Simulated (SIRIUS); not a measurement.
Runs of SIRIUS 7.10.0 on ZrS2. The structure is hexagonal, space group P6/mmm (No. 191). The conventional cell has a = 3.646 Å, b = 3.646 Å, c = 6.681 Å, α = 90.00°, β = 90.00°, γ = 120.00°. Zr (site symmetry 6/mmm) is surrounded by 2 S at 2.33 Å. S (site symmetry 6mm) has 1 S at 2.02 Å as nearest neighbours. The cell was built by a generator and needn't be a form met in nature.

| level | U | form of the Hubbard term | hubbard projectors | start of the occupations | gap on the mesh (eV) | pressure (GPa) | largest force (eV/Å) |
| --- | --- | --- | --- | --- | --- | --- | --- |
| LDA+U | Zr d U = 2 eV | simplified (Dudarev) | orthogonalised atomic orbitals | the program's own | none | -3.7 | 0.42 |
| LDA+U | Zr d U = 4 eV | simplified (Dudarev) | orthogonalised atomic orbitals | the program's own | none | -2.2 | 0.05 |
| LDA+U | Zr d U = 8 eV | simplified (Dudarev) | orthogonalised atomic orbitals | the program's own | none | 4.5 | 0.75 |
| LDA | - | - | - | - | none | -4.9 | (a) |
| LDA+U | Zr d U = 6 eV | simplified (Dudarev) | orthogonalised atomic orbitals | the program's own | none | (b) | 0.52 |

Alike in all rows: task single point; potentials or basis PseudoDojo 0.4.1 PBE standard (scalar relativistic); no spin polarisation; cell as given; k mesh 6 × 6 × 3; cutoff (eV) 915; smearing fermi-dirac 0.05 eV.

Question: Fill in the values left out.

Answer: (a) 0.69; (b) 0.6.

Caveats: the potentials were made for another functional, which shifts forces and pressure; U without spin polarisation on a metal has little footing (some runs).

A k mesh can miss the band edges, and the runs leave out spin-orbit coupling on Zr.

A gap of «none» marks a metal or a gap under the smearing width.

Wall times with 3 atoms in the input: LDA single point, 1.9 min; LDA+U single point (4 runs), 2.8 to 4.5 min each. They ran on one thread of Arm Neoverse V1. Each time covers all that its run computed. The hosts were shared, so the times are rough.
